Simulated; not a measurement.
# LaN (zincblende) under strain

Zincblende LaN, relaxed with r2SCAN. The symmetry is F-43m (No. 216, cubic); conventional cell a = 5.605 Å, 22.01 Å³ an atom. Around La lie 4 N at 2.43 Å; around N lie 4 La at 2.43 Å.

The axes x, y and z are those of this cell:
```
CELL_PARAMETERS angstrom
0.00000 2.80238 2.80238
2.80238 0.00000 2.80238
2.80238 2.80238 0.00000
ATOMIC_POSITIONS crystal
La 0.00000 0.00000 0.00000
N 0.25000 0.25000 0.25000
```

Unstrained: PBE gives an indirect gap of 1.172 eV, from X to Γ; the least direct gap is 2.256 eV at X. The r2SCAN gap is indirect, 1.510 eV (X to Γ), below the direct gap of 2.509 eV at X. With HSE06 the valence top lies at X and the conduction bottom at Γ, 2.170 eV higher; the smallest vertical gap, at X, is 3.196 eV. Meshes: PBE 8×8×8, r2SCAN 8×8×8, HSE06 6×6×6. Strains are changes of length per length. After each strain the atoms were relaxed again with r2SCAN within the symmetry that the strain leaves, so tilts or polar shifts that break it weren't tested; points keep the names that they have in the unstrained zone. The calculation is spin-unpolarised, and the structure need not be a phase that has been made.

Changes of the least gap in eV (an overlap counts as a negative gap):

| strain | volume change (%) | space group | PBE | r2SCAN | HSE06 | energy rise, r2SCAN (meV/atom) |
| --- | --- | --- | --- | --- | --- | --- |
| uniaxial +5.67 % along x | +5.7 | I-4m2 | -0.074 | -0.079 | -0.102 | 22.5 |
| epitaxial -1.05 % in the plane normal to [111], free normal strain +1.11 % | -1.0 | R3m | +0.001 | +0.003 | +0.005 | 2.0 |
| epitaxial -2.04 % in the xy plane, free normal strain +3.15 % | -1.0 | I-4m2 | -0.034 | -0.031 | -0.032 | 3.2 |

Uniaxial +5.67 % along x, other directions held. HSE06: the gap goes from 2.170 to 2.068 eV (-0.102 eV). Stress change with r2SCAN, compression positive: xx -5.78, yy -4.04, zz -4.04 GPa.

Epitaxial -1.05 % in the plane normal to [111], free normal strain +1.11 %. HSE06: the gap goes from 2.170 to 2.175 eV (+0.005 eV). Stress change with r2SCAN, compression positive: xx +0.90, yy +0.90, zz +0.90, xy -0.45, xz -0.45, yz -0.45 GPa.

Epitaxial -2.04 % in the xy plane, free normal strain +3.15 %. HSE06: the gap goes from 2.170 to 2.138 eV (-0.032 eV). Stress change with r2SCAN, compression positive: xx +1.21, yy +1.21, zz 0.00 GPa.

The runs are scalar-relativistic, without spin-orbit coupling.

The meshes of the hybrids are coarse, so their gaps aren't converged to the digits shown.

Timing: 15 timed runs behind this (inputs of 2 atoms) took 1.4 to 77 s of wall time each (median 4 s), on 2 to 4 threads of Arm Neoverse V1. Of these: PBE single point (3 runs), 1.4 to 1.7 s each on 4 threads; PBE band structure, 1.9 s on 2 threads; r2SCAN single point (4 runs), 3.4 to 4 s each on 2 to 4 threads; PBE relaxation, 5.8 s on 2 threads; r2SCAN relaxation, 8.4 s on 2 threads; HSE06 single point (4 runs), 50 to 77 s each on 2 to 4 threads. Launch command of the longest: `dft run input.yaml --threads 2 --pin off --max-ram 2211MiB --backend cpu --events-out ev --progress --plain --runs-dir out`. Each time covers all that its run computed. The hosts were shared, so the times are rough. The program was a development build.
